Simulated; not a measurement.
The calculation used an electronic-structure code, DFT PBE, scalar-relativistic, plane waves, PAW. All cells share a 420 eV cutoff and Γ-centred k meshes spaced about 0.3 Å⁻¹ or finer (0.25 for metals, 2π included). No spin polarisation in the final relaxations.

All energies are static (0 K, no zero-point motion). All come from trial cells, and lower structures may exist.

Question: Order these relaxed structures of ZrMo2C3 by energy, lowest first, with the energy over the lowest of them.
1.

Space group R3m:H (No. 160). a = 3.090 Å, b = 3.090 Å, c = 24.347 Å, α = 90.00°, β = 90.00°, γ = 120.00°
| atom | site | symmetry | x | y | z |
| --- | --- | --- | --- | --- | --- |
| Zr | 3a | 3m | 0.6667 | 0.3333 | 0.3327 |
| Mo | 3a | 3m | 0.3333 | 0.6667 | 0.1101 |
| Mo | 3a | 3m | 0.3333 | 0.6667 | 0.2247 |
| C | 3a | 3m | 0.6667 | 0.3333 | 0.0589 |
| C | 3a | 3m | 0.0000 | 0.0000 | 0.2744 |
| C | 3a | 3m | 0.6667 | 0.3333 | 0.1659 |

2.

Space group I4/mmm (No. 139). a = 3.172 Å, b = 3.172 Å, c = 13.332 Å, α = 90.00°, β = 90.00°, γ = 90.00°
```json
{"atom": "Zr", "site": "2a", "symmetry": "4/mmm", "x": "0.0000", "y": "0.0000", "z": "0.0000"}
{"atom": "Mo", "site": "4e", "symmetry": "4mm", "x": "0.0000", "y": "0.0000", "z": "0.3341"}
{"atom": "C", "site": "4e", "symmetry": "4mm", "x": "0.0000", "y": "0.0000", "z": "0.1715"}
{"atom": "C", "site": "2b", "symmetry": "4/mmm", "x": "0.5000", "y": "0.5000", "z": "0.0000"}
```

3.

Space group P-3m1 (No. 164). a = 3.149 Å, b = 3.149 Å, c = 7.790 Å, α = 90.00°, β = 90.00°, γ = 120.00°
| atom | site | symmetry | x | y | z |
| --- | --- | --- | --- | --- | --- |
| Zr | 1a | -3m. | 0.0000 | 0.0000 | 0.0000 |
| Mo | 2d | 3m. | 0.3333 | 0.6667 | 0.3371 |
| C | 2d | 3m. | 0.6667 | 0.3333 | 0.1813 |
| C | 1b | -3m. | 0.0000 | 0.0000 | 0.5000 |

Answer: 1 (0 meV/atom), 3 (90 meV/atom), 2 (140 meV/atom). Forms: 1 R3m; 3 Zr and Mo ordered on rock salt sites, P-3m1; 2 Zr and Mo ordered on rock salt sites, I4/mmm. Counting C atoms around Mo and Zr (those within 1.25 times the shortest such distance or 1.15 times the sum of covalent radii): cell 1 has Zr 6, Mo 6; cell 3 has Zr 6, Mo 6; cell 2 has Zr 6, Mo 6.

With atoms moved at random, R3m came back. Without a clear test, and held by symmetry: P-3m1 and I4/mmm. Some structure types and database cells were kept out of the candidates from the start, so a known form may be missing.

Timing: 6 of the runs behind this (PBE cell relaxation; inputs of 6 atoms) took 7.2 s to 2.1 min of wall time each (median 24 s), on one thread of Intel Xeon Gold 6455B (Sapphire Rapids). Launch command: `dft run input.yaml --threads 1 --pin off --max-ram 2560MiB --backend cpu --events-out ev --progress --plain --runs-dir out`. The hosts were shared with other jobs. The program was a development build.
